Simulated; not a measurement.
The system is MoP.

```xyz
2
Lattice="0.0000 2.4757 2.4757 2.4757 0.0000 2.4757 2.4757 2.4757 0.0000" Properties=species:S:1:pos:R:3 pbc="T T T"
Mo    2.4757    2.4757    2.4757
P     0.0000    0.0000    0.0000
```

The cell was built by a generator and needn't be a form met in nature.

```yaml
Program: an electronic-structure code
Task: relaxation of cell and atoms
Functional: HSE06
Potentials_or_basis: built-in PAW
Cutoff: "420 eV (not typed: the program's choice for these potentials)"
k_mesh: 5 × 5 × 5
Occupations: fermi-dirac, width 0.05 eV
Spin: no spin polarisation
```

At the start: volume 15.17 Å³/atom.

How do energy, volume and symmetry change on relaxing?

It ends after 5 steps and the volume is 14.76 Å³/atom (-2.7 %); space group Fm-3m (No. 225, to 0.05 Å).

Step by step:
```tsv
step	energy change (eV)	largest force (eV/Å)	volume (Å³)
1	0.0000	0.0000	30.35
2	-0.0138	0.0000	29.32
3	-0.0147	0.0000	29.53
4	-0.0147	0.0000	29.52
5	-0.0145	0.0000	29.52
```

Final structure:
```
CELL_PARAMETERS angstrom
0.00000 2.45301 2.45301
2.45301 0.00000 2.45301
2.45301 2.45301 0.00000
ATOMIC_POSITIONS crystal
Mo 0.50000 0.50000 0.50000
P 0.00000 0.00000 0.00000
```

Caveat: the k mesh is coarse (spacing up to 0.44 Å⁻¹), so the values aren't converged, least of all with exact exchange; the plane-wave basis is chosen anew once the cell has moved, so the energies of steps on either side of that aren't comparable; the PAW data sets come from PBE, with cores solved anew for the run's functional, which leaves a small shift of forces and pressure.

Timing: the HSE06 cell relaxation behind this (2 atoms in its input) took 39 s (wall time) on one NVIDIA H100 GPU, with 2 threads of AMD EPYC 7R13 (Zen 3). The host was shared with other jobs. The program was a development build.
